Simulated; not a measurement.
## ScAu2 with and without relativity

```
CELL_PARAMETERS angstrom
-1.78402 1.78402 4.41106
1.78402 -1.78402 4.41106
1.78402 1.78402 -4.41106
ATOMIC_POSITIONS crystal
Sc 0.00000 0.00000 0.00000
Au 0.66298 0.66298 0.00000
Au 0.33702 0.33702 0.00000
```

The cell comes from a relaxation on PAW files under the same functional, begun from a database entry that needn't be the ground state.

All-electron LAPW under PBE, with a Γ-centred 14×14×14 k mesh, Fermi–Dirac smearing of 0.05 eV, no spin polarisation. The basis error target is 0.5 meV/atom. The same cell is solved at each level of relativity (Schrödinger's equation, the scalar-relativistic one), and each level may then relax the cell.

The elements are taken as Au fcc, Sc hcp, each relaxed on PAW files under the same functional and computed by the same method as the compound; zero-point and thermal terms are left out. Formation energies keep the scalar-relativistic cells of compound and elements, so at the other levels neither side is at rest.

Spin–orbit coupling wasn't run.

| level | P at the cell (GPa) | gap (eV) | ΔE(formation) at the fixed cells (eV/atom) | relaxed V (Å³/atom) |
| --- | --- | --- | --- | --- |
| scalar-relativistic | -0.01 | 0.00 | -0.832 | 18.72 |
| non-relativistic | ? | 0.00 | -0.225 | 21.64 |

Fill in "P at the cell (GPa)" for the row "non-relativistic".

16.67.

Does scalar relativity shrink or swell this crystal?

It shrinks it by 13.5 % in volume against the non-relativistic cell.

How do the Löwdin populations move when relativity is switched off?

Sc 3d 1.98 → 2.05, Au 6s 1.22 → 1.09, Au 5d 9.63 → 9.74 electrons an atom. The projections hold only the shells that the free atoms fill, so charge of other character is partly counted to these shells and partly left out.

Time and hardware: 4 timed runs behind this (inputs of 3 atoms) took 2 to 8 min of wall time each, on 2 threads of Arm Neoverse V2. Launch command: `dft run input.yaml --threads 2 --pin off --max-ram 6144MiB --backend cpu --events-out ev --progress --plain --runs-dir out`. The hosts were shared with other jobs. The program was a development build.
